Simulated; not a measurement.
This run works on a generated trial structure, not on a known crystal.

Input and command of a plane-wave DFT calculation:

```yaml
crystal:
  lattice:
    - [3.623051181, 0.0, 0.0]
    - [0.0, 3.623051181, 0.0]
    - [0.0, 0.0, 11.1736996985]
  atoms:
    - { symbol: Fe, position: [0.5, 0.5, 0.1466120177], spin: 4.0 }
    - { symbol: Cu, position: [0.0, 0.0, 0.0124899368] }
    - { symbol: Cu, position: [0.5, 0.5, 0.5623932653] }
    - { symbol: Te, position: [0.0, 0.0, 0.6171448115] }
    - { symbol: Te, position: [0.0, 0.0, 0.2430529877] }
    - { symbol: Te, position: [0.5, 0.5, 0.9183089511] }
basis:
  ecutwfc: 420
kpoints:
  mp_grid: { grid: [6, 6, 2] }
hamiltonian:
  xc: pbe
scf:
  occupations: { method: gaussian, width: 0.1 }
  lower_state_search: "off"
output:
  forces: true
  stress: true
  eigenvalues: true
  populations: true
magnetization:
  spin_polarized: true
```

```bash
dft run input.yaml --threads 1 --pin off --max-ram 2560MiB --backend cpu --events-out ev --progress --plain --runs-dir out
```

Processor: Arm Neoverse V1, 1 thread, on a host shared with other jobs.

How long does it run, and how much memory does it take?

About 97 s, peak memory 0.55 GiB. It solves 64 bands at 20 k points (after reduction by symmetry) with about 2853 plane waves, in 27 SCF iterations.
